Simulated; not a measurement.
# armchair WS2 nanoribbon (N = 5, bare edges): bands by functional and under strain, part 2 of 4

Aim: is the armchair WS2 nanoribbon (N = 5, bare edges) a metal or a semiconductor?

DFT PBE, plane waves, PAW; relaxation of a wire's period (the session's first sound run).

So far. Step 2 (Relaxation of atoms and period): The cell's length comes to 5.461 Å with no moment.

## Step 3: The perfect wire

This step: DFT PBE, plane waves, PAW; channels and complex bands of a perfect wire.

At the relaxed period the Bloch states of the perfect wire are found at each energy: those that move forward count the open channels, and those that decay describe how a disturbance dies away inside the wire itself. An energy step of 0.035 eV is under the 0.039 eV that the program asks for its thermal average at 300 K.

The input, input.yaml:

```yaml
crystal:
  lattice:
    - [13.36, 0.0, 0.0]
    - [0.0, 10.14, 0.0]
    - [0.0, 0.0, 5.4605608786]
  atoms:
    - { symbol: W, position: [0.281149278, 0.5, 0.034091636] }
    - { symbol: W, position: [0.5, 0.5, 0.984162857] }
    - { symbol: W, position: [0.718850722, 0.5, 0.034091636] }
    - { symbol: S, position: [0.253242049, 0.657791003, 0.323613086] }
    - { symbol: S, position: [0.253242049, 0.342208997, 0.323613086] }
    - { symbol: S, position: [0.5, 0.647007559, 0.335635914] }
    - { symbol: S, position: [0.5, 0.352992441, 0.335635914] }
    - { symbol: S, position: [0.746757951, 0.657791003, 0.323613086] }
    - { symbol: S, position: [0.746757951, 0.342208997, 0.323613086] }
    - { symbol: W, position: [0.372285014, 0.5, 0.510101278] }
    - { symbol: W, position: [0.627714986, 0.5, 0.510101278] }
    - { symbol: S, position: [0.381922383, 0.661402321, 0.823765119] }
    - { symbol: S, position: [0.381922383, 0.338597679, 0.823765119] }
    - { symbol: S, position: [0.618077617, 0.661402321, 0.823765119] }
    - { symbol: S, position: [0.618077617, 0.338597679, 0.823765119] }
kpoints:
  mp_grid: { grid: [1, 1, 15] }
  band_path: { path: ["Γ", Z], npoints: 50 }
scf:
  occupations: { method: fermi_dirac, width: 0.05 }
hamiltonian:
  xc: pbe
output:
  transmission:
    e_range: [-2, 2]
    de: 0.035
    kmesh: [1, 1]
    reduced_basis: true
    leads: [[0, 0]]
  dos: { e_range: [-5, 4] }
  write_potential: true
  write_density: true
  volumetric_format: npy
  elf: true
```

Started as:

```console
$ dft run input.yaml --threads 8 --pin off --max-ram 16384MiB --backend cpu --events-out ev --progress --plain --runs-dir out
```

Numbers of over 12 decimals in the logs are rounded to 6 here.

Log:

```text
[...]
Crystal: 15 atoms, lattice volume = 739.744 Å³
Basis set: ecut = 420 eV, 14423 PW (Γ)
Bands: 80, of which v1, the nominal top of the filled ones, is band 65 counted from 1 (64 counted from 0)
Symmetry: 4 space group operations
[...]
k-points: 8 of 15 (time reversal used)
[...]
SCF iter   1: F=—  HF=-60948.955938 eV  |F-HF|=—  |Δ(HF+E_count)|=         —  Δρ=8.25e-3  dr2=6.50e-1  ethr=1.77e-3  ⟨swp⟩=8.0  Hψ=2886  notcnv=0  defer=5
[...]
SCF iter  11: F=-60948.901037 eV  HF=-60948.901037 eV  |F-HF|=4.54e-8  |Δ(HF+E_count)|=   6.26e-8  Δρ=1.73e-6  dr2=6.15e-8  ethr=7.69e-11  ⟨swp⟩=10.2  Hψ=1843  notcnv=0
SCF 1 converged in 11 iterations: F = -60948.901037 eV  dr2 = 6.15e-8
[...]
NSCF: frozen V_eff on 51 k-points
transmission: 7 of 42 steps passed
transmission: 14 of 42 steps passed
[...]
transmission: 42 of 42 steps passed
WARN: The output density's exchange-correlation potential varies sharply where the density is thin. Do not read a vacuum level from v_tot or v_xc, or from such a field of the output density. On a cell that repeats whose density bears no net charge and no dipole along the vacuum's axis use v_es (v_loc + v_h of the components); under efield.dipole_correction with no amplitude use v_es + v_field, which holds any externa [...]
Second SCF, for the conductance: iteration 1, dr2 1.849e-5 eV
Second SCF, for the conductance: iteration 2, dr2 1.724e-5 eV
Second SCF, for the conductance: iteration 3, dr2 2.597e-6 eV
Second SCF, for the conductance: iteration 4, dr2 8.001e-7 eV
Second SCF, for the conductance: iteration 5, dr2 4.462e-8 eV
transmission: 7 of 42 steps passed
transmission: 14 of 42 steps passed
[...]
transmission: 42 of 42 steps passed
SCF converged after 11 iterations
Free energy (F): -60948.901037 eV
[...]
Internal energy: -60948.896193 eV  (E = F + TS)
E sigma→0 (E₀):  -60948.898615 eV
Entropy (-TS):   -0.004844 eV (-0.323 meV/atom)
Fermi energy:    0.835455 eV
[...]
--- Band table (eV; the first three rows and the last of 8) ---
  k-point 0: bands = [... 61 lower, 0.0340, 0.1116, 0.3781, 0.4946, 1.0129, 1.2226, 1.3453, 1.4321, ... 11 higher]
  k-point 1: bands = [... 61 lower, 0.0141, 0.1170, 0.3992, 0.5079, 1.0556, 1.2341, 1.3393, 1.4330, ... 11 higher]
  k-point 2: bands = [... 61 lower, -0.0285, 0.1352, 0.4431, 0.5263, 1.1713, 1.2812, 1.3223, 1.4366, ... 11 higher]
  k-point 7: bands = [... 61 lower, -0.0908, 0.2668, 0.5271, 0.5554, 1.2413, 1.4571, 1.6262, 1.7184, ... 11 higher]
--- Transmission ---
  basis      : 1181 plane waves across, 7 finite elements along
  points     : 1, standing for a mesh of 1 x 1
  filling    : by a second SCF (5 iterations) under fermi_dirac of width 0.025852 eV on a mesh of 1 x 1 x 17, whose Fermi level is 0.812395 eV
  energies   : 115 from -2.000000 to 1.990000 eV about the Fermi level, 0.035000 eV apart; the leads are filled to 0.000000 eV, and channels, transmission and decay are at -0.005000 eV
  crystal 0  : S10W5, at the sites [0, 0], period 5.4606 Å: whole cells are its period
    offset         : up to 0.0000 Å between an atom of the period and one for which it stands
    filled         : 0.0 meV under the level at which it is neutral
    channels       : 0.000000e0 a spin
    conductance    : 3.1457e10 S/m² at 300 K; may be off by some 0.5 % by where its bands' edges are placed, 0.1 % from the distance to neutral
    slowest decay  : 0.1573 /Å at (0.0000, 0.0000)
```

Wall time 16 min (8 threads of Arm Neoverse V1, shared host); peak memory 3.7 GiB; 75 min of CPU time.

This step gave:

- energy at zero smearing: -60948.8986 eV
- channels at the energy nearest the Fermi level, one spin: 0
- conductance of the lead as this run defines it: 5.50e-4 G₀
- slowest decay in the lead at the energy nearest the Fermi level: 0.1573 Å⁻¹
- band gap: 0.4479 eV

The open channels of the lead, one spin by energy, zero at the Fermi level:

energy (eV), open channels of the lead, one spin and a bar:
```
   -2.000       2.00 ####################
   -1.790       2.00 ####################
   -1.615       2.00 ####################
   -1.405       3.00 ##############################
   -1.195       0.00 
   -0.985       1.00 ##########
   -0.810       1.00 ##########
   -0.600       1.00 ##########
   -0.390       1.00 ##########
   -0.215       0.00 
   -0.005       0.00 
    0.205       1.00 ##########
    0.415       2.00 ####################
    0.590       2.00 ####################
    0.800       2.00 ####################
    1.010       0.00 
    1.185       1.00 ##########
    1.395       2.00 ####################
    1.605       1.00 ##########
    1.815       0.00
```

The slowest values at each energy, most degenerate partners merged, listed up to 1.5 1/Å. The Im kz of the slowest decaying states by energy, zero at the Fermi level:

```tsv
energy (eV)	decay 1 (Å⁻¹)	decay 2 (Å⁻¹)	decay 3 (Å⁻¹)	decay 4 (Å⁻¹)
-2.000	0.0505	0.0834	0.109	0.170
-1.790	0.111	0.132	0.194	0.203
-1.615	0.162	0.185	0.206	0.247
-1.405	0.232	0.234	0.267	0.279
-1.195	0.0494	0.0883	0.137	0.193
-0.985	0.169	0.183	0.206	0.215
-0.810	0.188	0.188	0.204	0.236
-0.600	0.131	0.182	0.186	0.265
-0.390	0.128	0.160	0.212	0.261
-0.215	0.111	0.143	0.217	0.276
-0.005	0.157	0.191	0.215	0.322
0.205	0.185	0.241	0.316	0.324
0.415	0.170	0.186	0.246	0.305
0.590	0.226	0.226	0.237	0.246
0.800	0.0593	0.278	0.281	0.282
1.010	0.0970	0.101	0.244	0.305
1.185	0.0457	0.260	0.324	0.346
1.395	0.161	0.282	0.359	0.366
1.605	0.140	0.234	0.314	0.322
1.815	0.0714	0.175	0.201	0.290
```

The electronic bands at the labelled points (eV, zero at the Fermi level):

```tsv
point	band 62	band 63	band 64	band 65	band 66	band 67	band 68	band 69
Γ	-0.80	-0.72	-0.46	-0.34	0.18	0.39	0.51	0.60
halfway	-0.91	-0.64	-0.32	-0.32	0.44	0.62	0.62	0.63
Z	-0.93	-0.57	-0.31	-0.28	0.41	0.62	0.79	0.89
```

ELF in the cb plane at fractional x = 0.372, with atoms of W and S within 0.2 Å of it. It is the smooth field of the valence electrons, not physical close to the nuclei.

Ten even steps from '0' (0.00) to '9' (0.93), each cell a mean:
```
000000000000000
000000000000000
000000000001221
000000000025653
200000000158886
500000000379998
610000001589999
620011112686248
620111123686248
521111233478777
433322577535554
445534723632222
444423755623333
432211366457776
621111123587568
620011113785038
610001002688678
510000000489999
300000000279998
100000000146775
000000000013432
000000000000110
000000000000000
000000000000000
```
Columns run along c (5.5 Å), rows up along b (10.1 Å). Atoms in or near the plane, at fractional coordinates: W at (0.51, 0.50), S at (0.82, 0.66), S at (0.82, 0.34).

Electrostatic potential energy in the cb plane at fractional x = 0.372, with atoms of W and S within 0.2 Å of it. With pseudopotentials it is smooth inside the atoms' cores, unlike the true potential.

Values in eV, 24 rows by 15 columns, each cell a mean:
```
  6   6   6   6   6   6   6   6   6   6   6   6   6   6   6
  6   6   6   6   6   6   6   6   6   6   6   6   6   6   6
  6   6   6   6   6   6   6   6   6   6   6   6   6   6   6
  6   6   6   6   6   6   6   6   6   6   6   6   6   6   6
  6   6   6   6   6   6   6   6   6   6   5   5   4   5   5
  4   5   6   6   6   6   6   6   6   5   3  -1  -4  -2   2
  2   5   5   5   5   5   5   5   5   2  -6 -23 -31 -26 -10
 -2   4   5   5   5   4   4   4   4   0 -18 -36 -30 -35 -25
 -2   3   4   4   4   2   1   0   0  -2 -17 -36 -34 -36 -23
  0   2   3   3   2  -3 -10 -18 -17 -10  -8 -19 -27 -22  -8
 -2  -1   1   2  -1 -14 -34 -40 -40 -31 -12  -4  -3  -3  -2
 -4  -3   0   1  -4 -23 -41 -41 -41 -40 -20  -3   0  -1  -3
 -3  -2   0   1  -3 -20 -40 -41 -41 -38 -17  -3  -1  -1  -2
 -1   1   2   2   0  -8 -23 -33 -32 -21  -8  -8 -11  -9  -3
 -1   2   4   4   3   0  -3  -6  -6  -4 -12 -30 -36 -33 -15
 -2   3   4   5   4   3   3   3   2  -1 -19 -36 -29 -35 -27
  0   4   5   5   5   5   5   5   4   1 -13 -33 -35 -35 -19
  3   5   6   6   6   6   6   6   5   4  -1 -10 -17 -13  -3
  5   6   6   6   6   6   6   6   6   5   4   3   2   3   4
  6   6   6   6   6   6   6   6   6   6   6   5   5   5   6
  6   6   6   6   6   6   6   6   6   6   6   6   6   6   6
  6   6   6   6   6   6   6   6   6   6   6   6   6   6   6
  6   6   6   6   6   6   6   6   6   6   6   6   6   6   6
  6   6   6   6   6   6   6   6   6   6   6   6   6   6   6
```
Columns run along c (5.5 Å; values clipped at the 3rd and 97th percentile), rows up along b (10.1 Å). Atoms in or near the plane, at fractional coordinates: W at (0.51, 0.50), S at (0.82, 0.66), S at (0.82, 0.34).

Valence density in the cb plane at fractional x = 0.372, with atoms of W and S within 0.2 Å of it. It is the smooth field of the valence electrons, not physical close to the nuclei.

Values in e/Å³, 24 rows by 15 columns, each cell a mean:
```
0.0 0.0 0.0 0.0 0.0 0.0 0.0 0.0 0.0 0.0 0.0 0.0 0.0 0.0 0.0
0.0 0.0 0.0 0.0 0.0 0.0 0.0 0.0 0.0 0.0 0.0 0.0 0.0 0.0 0.0
0.0 0.0 0.0 0.0 0.0 0.0 0.0 0.0 0.0 0.0 0.0 0.0 0.0 0.0 0.0
0.0 0.0 0.0 0.0 0.0 0.0 0.0 0.0 0.0 0.0 0.0 0.0 0.0 0.0 0.0
0.0 0.0 0.0 0.0 0.0 0.0 0.0 0.0 0.0 0.0 0.0 0.1 0.1 0.1 0.1
0.1 0.0 0.0 0.0 0.0 0.0 0.0 0.0 0.0 0.1 0.2 0.4 0.5 0.4 0.2
0.2 0.1 0.0 0.0 0.1 0.1 0.1 0.0 0.1 0.2 0.5 0.9 1.1 1.0 0.6
0.4 0.1 0.1 0.1 0.1 0.1 0.1 0.1 0.1 0.3 0.8 1.0 0.6 0.9 0.9
0.4 0.2 0.1 0.1 0.1 0.2 0.2 0.2 0.3 0.5 0.9 1.1 0.7 0.9 1.0
0.4 0.2 0.1 0.1 0.2 0.3 0.5 0.9 0.9 0.7 0.8 1.0 1.0 1.0 0.7
0.4 0.3 0.2 0.2 0.3 0.6 2.2 4.0 3.8 2.0 0.7 0.5 0.5 0.5 0.4
0.4 0.4 0.3 0.3 0.3 1.2 4.1 4.8 4.9 3.5 1.0 0.3 0.3 0.3 0.4
0.4 0.4 0.3 0.2 0.3 1.0 3.4 4.9 4.8 3.0 0.8 0.4 0.3 0.3 0.4
0.4 0.2 0.2 0.2 0.2 0.4 1.2 2.4 2.2 1.2 0.7 0.7 0.7 0.7 0.5
0.4 0.2 0.1 0.1 0.2 0.2 0.3 0.4 0.5 0.5 0.9 1.1 1.0 1.1 0.9
0.4 0.1 0.1 0.1 0.1 0.1 0.1 0.2 0.2 0.4 0.9 1.0 0.4 0.8 1.0
0.3 0.1 0.1 0.1 0.1 0.1 0.1 0.1 0.1 0.3 0.7 1.0 1.0 1.0 0.8
0.1 0.1 0.0 0.0 0.0 0.0 0.0 0.0 0.0 0.1 0.3 0.6 0.8 0.7 0.4
0.1 0.0 0.0 0.0 0.0 0.0 0.0 0.0 0.0 0.0 0.1 0.2 0.2 0.2 0.1
0.0 0.0 0.0 0.0 0.0 0.0 0.0 0.0 0.0 0.0 0.0 0.0 0.1 0.0 0.0
0.0 0.0 0.0 0.0 0.0 0.0 0.0 0.0 0.0 0.0 0.0 0.0 0.0 0.0 0.0
0.0 0.0 0.0 0.0 0.0 0.0 0.0 0.0 0.0 0.0 0.0 0.0 0.0 0.0 0.0
0.0 0.0 0.0 0.0 0.0 0.0 0.0 0.0 0.0 0.0 0.0 0.0 0.0 0.0 0.0
0.0 0.0 0.0 0.0 0.0 0.0 0.0 0.0 0.0 0.0 0.0 0.0 0.0 0.0 0.0
```
Columns run along c (5.5 Å), rows up along b (10.1 Å). Atoms in or near the plane, at fractional coordinates: W at (0.51, 0.50), S at (0.82, 0.66), S at (0.82, 0.34).

By hand: the program gives 3.1457 × 10^10 S/m² over the cell's cross-section of 135.47 Å² = 1.355 × 10^-18 m², so one cell conducts 4.261 × 10^-8 S. Divided by G0 = 2e²/h = 7.748 × 10^-5 S this is 5.5e-4 G0, a resistance of 23466 kΩ.

At the computed energy nearest the Fermi level there are 0 channels a spin, and the thermal average gives 5.5e-4 G₀; the gap is 0.45 eV.

## Step 4: Another level of theory, level LDA, cutoff 420 eV

This step: DFT LDA, plane waves, PAW; bands of a perfect wire at the PBE geometry.

The atoms stay at the PBE geometry and the functional changes. At fixed atoms LDA and the gradient-corrected functionals usually give like bands; this run checks that. Against the first PBE run of this kind, the mesh along the wire has 11 points against 15.

input.yaml: that of step 3 with these lines changed.

```diff
@@ -22,3 +22,3 @@
 kpoints:
-  mp_grid: { grid: [1, 1, 15] }
+  mp_grid: { grid: [1, 1, 11] }
   band_path: { path: ["Γ", Z], npoints: 50 }
@@ -27,14 +27,2 @@
 hamiltonian:
-  xc: pbe
-output:
-  transmission:
-    e_range: [-2, 2]
-    de: 0.035
-    kmesh: [1, 1]
-    reduced_basis: true
-    leads: [[0, 0]]
-  dos: { e_range: [-5, 4] }
-  write_potential: true
-  write_density: true
-  volumetric_format: npy
-  elf: true
+  xc: lda
```

Log:

```text
[...]
Crystal: 15 atoms, lattice volume = 739.744 Å³
Basis set: ecut = 420 eV, 14423 PW (Γ)
Bands: 80, of which v1, the nominal top of the filled ones, is band 65 counted from 1 (64 counted from 0)
Symmetry: 4 space group operations
[...]
k-points: 6 of 11 (time reversal used)
[...]
SCF iter   1: F=—  HF=-59347.901589 eV  |F-HF|=—  |Δ(HF+E_count)|=         —  Δρ=9.04e-3  dr2=8.72e-1  ethr=1.77e-3  ⟨swp⟩=7.7  Hψ=2130  notcnv=0  defer=3
[...]
SCF iter  11: F=-59347.771176 eV  HF=-59347.771176 eV  |F-HF|=2.36e-8  |Δ(HF+E_count)|=   7.55e-8  Δρ=1.20e-6  dr2=3.80e-8  ethr=7.69e-11  ⟨swp⟩=10.5  Hψ=1360  notcnv=0
SCF 1 converged in 11 iterations: F = -59347.771176 eV  dr2 = 3.80e-8
[...]
SCF converged after 11 iterations
Free energy (F): -59347.771176 eV
[...]
Internal energy: -59347.763281 eV  (E = F + TS)
E sigma→0 (E₀):  -59347.767229 eV
Entropy (-TS):   -0.007895 eV (-0.526 meV/atom)
Fermi energy:    0.576574 eV
[...]
--- Band table (eV; the first three rows and the last of 6) ---
  k-point 0: bands = [... 61 lower, -0.1983, -0.0978, 0.1528, 0.2586, 0.7260, 0.9267, 1.0470, 1.1358, ... 11 higher]
  k-point 1: bands = [... 61 lower, -0.2320, -0.0870, 0.1881, 0.2828, 0.8047, 0.9495, 1.0340, 1.1362, ... 11 higher]
  k-point 2: bands = [... 61 lower, -0.2740, -0.0496, 0.2491, 0.2964, 0.9995, 1.0017, 1.0522, 1.1418, ... 11 higher]
  k-point 5: bands = [... 61 lower, -0.3006, 0.0701, 0.2967, 0.3283, 0.9242, 1.1579, 1.3736, 1.4438, ... 11 higher]
```

Elapsed: 30 s, on 8 threads; peak memory 3.5 GiB.

This step gave:

- energy at zero smearing: -59347.7672 eV
- band gap: 0.3895 eV

Electronic bands along the path, in eV, zero at the Fermi level:

```tsv
point	band 62	band 63	band 64	band 65	band 66	band 67	band 68	band 69
Γ	-0.77	-0.67	-0.42	-0.32	0.15	0.35	0.47	0.56
halfway	-0.86	-0.59	-0.29	-0.28	0.39	0.57	0.60	0.60
Z	-0.88	-0.50	-0.28	-0.25	0.35	0.58	0.79	0.88
```

The gap is 0.390 eV, against 0.448 eV under PBE at the relaxed period.

## Step 5: Another level of theory, level PBEsol, cutoff 420 eV

This step: DFT PBEsol, plane waves, PAW; bands of a perfect wire at the PBE geometry.

The atoms stay at the PBE geometry and the functional changes. At fixed atoms LDA and the gradient-corrected functionals usually give like bands; this run checks that. Against the first PBE run of this kind, the mesh along the wire has 11 points against 15.

input.yaml: that of step 4 with these lines changed.

```diff
@@ -27,2 +27,2 @@
 hamiltonian:
-  xc: lda
+  xc: pbesol
```

Log:

```text
[...]
Crystal: 15 atoms, lattice volume = 739.744 Å³
Basis set: ecut = 420 eV, 14423 PW (Γ)
Bands: 80, of which v1, the nominal top of the filled ones, is band 65 counted from 1 (64 counted from 0)
Symmetry: 4 space group operations
[...]
k-points: 6 of 11 (time reversal used)
[...]
--- Band table (eV; the first three rows and the last of 6) ---
  k-point 0: bands = [... 61 lower, -0.0183, 0.0724, 0.3309, 0.4454, 0.9434, 1.1470, 1.2648, 1.3527, ... 11 higher]
  k-point 1: bands = [... 61 lower, -0.0514, 0.0830, 0.3654, 0.4672, 1.0227, 1.1711, 1.2530, 1.3541, ... 11 higher]
  k-point 2: bands = [... 61 lower, -0.1062, 0.1189, 0.4257, 0.4780, 1.2203, 1.2215, 1.2742, 1.3615, ... 11 higher]
  k-point 5: bands = [... 61 lower, -0.1335, 0.2327, 0.4735, 0.5034, 1.1530, 1.3774, 1.5720, 1.6596, ... 11 higher]
[key lines of the parts left out:]
SCF converged after 10 iterations
Free energy (F): -60135.873379 eV
Fermi energy:    0.774374 eV
```

Run time: 30 s. Hardware: 8 threads; peak memory 3.5 GiB.

Electronic bands along the path, in eV, zero at the Fermi level:

```tsv
point	band 62	band 63	band 64	band 65	band 66	band 67	band 68	band 69
Γ	-0.79	-0.70	-0.44	-0.33	0.17	0.37	0.49	0.58
halfway	-0.89	-0.62	-0.31	-0.31	0.42	0.60	0.62	0.62
Z	-0.91	-0.54	-0.30	-0.28	0.38	0.60	0.79	0.90
```

The gap is 0.431 eV, against 0.448 eV under PBE at the relaxed period.

## Step 6: Another level of theory, level r2SCAN, cutoff 500 eV

This step: DFT r2SCAN, plane waves, PAW; bands of a perfect wire at the PBE geometry.

The atoms stay at the PBE geometry and the functional changes. r2SCAN also reads the kinetic-energy density; it often gives larger moments and wider gaps than PBE, at a higher cost. Against the first PBE run of this kind, the cutoff is 500 eV against 420 and the mesh along the wire has 11 points against 15.

input.yaml: that of step 5 with these lines changed.

```diff
@@ -27,2 +27,2 @@
 hamiltonian:
-  xc: pbesol
+  xc: r2scan
```

Log:

```text
[...]
Crystal: 15 atoms, lattice volume = 739.744 Å³
Basis set: ecut = 500 eV, 18759 PW (Γ), exchange–correlation on 400×300×160 points (64 copies of the dense FFT grid, shifted against one another)
Bands: 80, of which v1, the nominal top of the filled ones, is band 65 counted from 1 (64 counted from 0)
Symmetry: 4 space group operations
[...]
k-points: 6 of 11 (time reversal used)
[...]
--- Band table (eV; the first three rows and the last of 6) ---
  k-point 0: bands = [... 61 lower, -0.1635, -0.0864, 0.1486, 0.3015, 1.0161, 1.2239, 1.3842, 1.4767, ... 11 higher]
  k-point 1: bands = [... 61 lower, -0.2021, -0.0761, 0.1915, 0.3183, 1.0917, 1.2485, 1.3757, 1.4806, ... 11 higher]
  k-point 2: bands = [... 61 lower, -0.2735, -0.0433, 0.2663, 0.3290, 1.2829, 1.3428, 1.3529, 1.4928, ... 11 higher]
  k-point 5: bands = [... 61 lower, -0.2991, 0.0587, 0.3454, 0.3688, 1.3062, 1.5156, 1.5744, 1.6647, ... 11 higher]
[key lines of the parts left out:]
SCF converged after 11 iterations
Free energy (F): -61049.285675 eV
Fermi energy:    0.740717 eV
```

It took 54 s on 8 threads; peak memory 5.3 GiB; 7.1 min of CPU time.

Electronic bands along the path, in eV, zero at the Fermi level:

```tsv
point	band 62	band 63	band 64	band 65	band 66	band 67	band 68	band 69
Γ	-0.90	-0.83	-0.59	-0.44	0.28	0.48	0.64	0.74
halfway	-1.02	-0.75	-0.42	-0.42	0.59	0.71	0.71	0.76
Z	-1.04	-0.68	-0.39	-0.38	0.57	0.77	0.82	0.93
```

The gap is 0.642 eV, against 0.448 eV under PBE at the relaxed period.

## Step 7: The series together

Times are for 8 threads of Arm Neoverse V1, shared host. Results by setting:

```tsv
no.	level	band gap (eV)	time	memory (GiB)
1	LDA	0.3895	30 s	3.5
2	PBEsol	0.4315	30 s	3.5
3	r2SCAN	0.6419	54 s	5.3
```

(Part 2 of 4 ends here.)

[Logs are printed without paths, hosts, clocks, repeated set-up lines and the standing remarks that a program may print on its own settings, such as how far it seeks lower states.]

[Hosts, paths, dates, database ids (printed as entryN), source tags and the programs' standing remarks are cut or masked in the printed files.]
